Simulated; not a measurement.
# LaSi2Ni2 with scf.algorithm changed

All numbers are calculated (PBE, no spin polarisation, no spin-orbit coupling; PAW set soft_2, 420 eV, k-mesh 4×4×4), not measured. These are the settings of the reference run.

Cell:

```
cell
1.0
    -6.1790   -2.0597   -4.8443
     2.0597   -6.1790    4.8443
    -2.0597    6.1790    4.8443
La Ni Si
5 10 10
Direct
  0.8000 0.6000 0.2000
  0.6000 0.2000 0.4000
  0.4000 0.8000 0.6000
  0.0000 0.0000 0.0000
  0.2000 0.4000 0.8000
  0.7000 0.6500 0.5500
  0.5000 0.2500 0.7500
  0.3000 0.8500 0.9500
  0.9000 0.0500 0.3500
  0.1000 0.4500 0.1500
  0.5000 0.7500 0.2500
  0.3000 0.3500 0.4500
  0.1000 0.9500 0.6500
  0.7000 0.1500 0.0500
  0.9000 0.5500 0.8500
  0.8000 0.9670 0.5670
  0.6000 0.5670 0.7670
  0.4000 0.1670 0.9670
  0.0000 0.3670 0.3670
  0.2000 0.7670 0.1670
  0.8000 0.2330 0.8330
  0.6000 0.8330 0.0330
  0.4000 0.4330 0.2330
  0.0000 0.6330 0.6330
  0.2000 0.0330 0.4330
```

The reference run of this cell is solved again as a single point with these keys changed:

| key | reference run | changed run |
| --- | --- | --- |
| scf.algorithm | not typed | density_mixing |

Problem. Does this change matter?

Solution. 

```
                                    quantity  reference run  changed run
energy, changed less reference (meV an atom)              0          0.0
                              pressure (GPa)            0.0          0.0
                        largest force (eV/Å)           0.00         0.00
                        gap on the mesh (eV)           0.00         0.00
```

The results hardly move, so this setting matters little here, or the typed value is the one that the program takes anyway. It took 7 iterations from the trained starting density.

Caveats: the reference run: a metal with Cr, Mn, Fe, Co or Ni was run without spin, and may be magnetic; a single point, atoms not relaxed again.

Of two timed runs behind this (inputs of 25 atoms), the shorter took 9.8 s of wall time and the longer 11 s, on 8 threads of Arm Neoverse V2. For example: PBE single point, 9.8 s. Launch command: `dft run input.yaml --threads 8 --pin off --max-ram 14336MiB --backend cpu --events-out ev --progress --plain --runs-dir out`. The hosts were shared, and the program was a development build.
